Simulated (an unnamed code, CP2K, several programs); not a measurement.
Energy against volume for an ordered 4-atom cell of MgGeSb2 on the wurtzite lattice (P3m1), at fixed shape and fractional coordinates, computed by several methods (PBE and r2SCAN, where shown, with plane waves in the unnamed code); the cell shown is that of r2SCAN. With free coordinates or axes held, a curve is too stiff, and on another method's shape its minimum isn't the method's own volume. Space group P3m1 (No. 156), trigonal; conventional cell a = 4.454 Å, c = 7.430 Å, 31.92 Å³ an atom. Mg has 4 Sb at 2.71–2.91 Å; Ge has 4 Sb at 2.59–2.79 Å; Sb has 3 Ge at 2.79 Å and 1 Mg at 2.91 Å; Sb has 1 Ge at 2.59 Å and 3 Mg at 2.71 Å. The calculation is spin-unpolarised, and the structure need not be a phase that has been made. Energies count from each curve's lowest point; fits are third-order Birch-Murnaghan.

```
CELL_PARAMETERS angstrom
4.45422 0.00000 0.00000
-2.22711 3.85746 0.00000
0.00000 0.00000 7.42999
ATOMIC_POSITIONS crystal
Mg 0.33333 0.66667 0.98389
Ge 0.66667 0.33333 0.52095
Sb 0.33333 0.66667 0.37606
Sb 0.66667 0.33333 0.86910
```

PBE/DZVP (CP2K), on the shape of the cell shown:

| V (Å³/atom) | E (meV/atom) |
| --- | --- |
| 28.086 | 138.73 |
| 30.001 | 53.30 |
| 31.915 | 12.19 |
| 33.830 | 0.00 |
| 35.745 | 14.73 |

The points scatter about the fit by more than 0.3 meV an atom, so no fit is quoted.

Question: r2SCAN, on the shape of its own relaxed cell, gives
```csv
V (Å³/atom),E (meV/atom)
30.001,17.05
30.958,4.02
31.915,0.00
32.873,3.65
33.830,13.81
```
What equilibrium volume and bulk modulus follow?

Answer: V₀ = 31.91 Å³ an atom and B₀ = 43 GPa.

PBE/SZV (CP2K), on the shape of the cell shown:
```csv
V (Å³/atom),E (meV/atom)
28.086,99.44
30.001,27.50
31.915,0.00
33.830,1.35
35.745,28.48
```
The points scatter about the fit by more than 0.3 meV an atom, so no fit is quoted.

light PBE (260 eV and a coarse mesh), on the shape of the cell shown:

| V (Å³/atom) | E (meV/atom) |
| --- | --- |
| 29.362 | 65.25 |
| 30.639 | 18.79 |
| 31.915 | 6.83 |
| 33.192 | 0.00 |
| 34.469 | 7.80 |
| 35.745 | 23.26 |

The points scatter about the fit by more than 0.3 meV an atom, since at so low a cutoff the number of plane waves jumps with the volume, so no fit is quoted.

Question: PBE, on the shape of its own relaxed cell, gives

| V (Å³/atom) | E (meV/atom) |
| --- | --- |
| 30.856 | 15.63 |
| 31.841 | 3.73 |
| 32.826 | 0.00 |
| 33.811 | 3.18 |
| 34.795 | 12.19 |

What equilibrium volume and bulk modulus follow?

Answer: V₀ = 32.84 Å³ an atom and B₀ = 37 GPa.

Wall-clock times with 4 atoms in the input, where recorded: PBE single point in the unnamed code (11 runs), 1.2 to 4.2 s each; r2SCAN single point in the unnamed code (5 runs), 8.2 to 9.9 s each. They ran on 2 threads of Arm Neoverse V2. Each time covers all that its run computed. The hosts were shared with other jobs. The unnamed code was a development build.
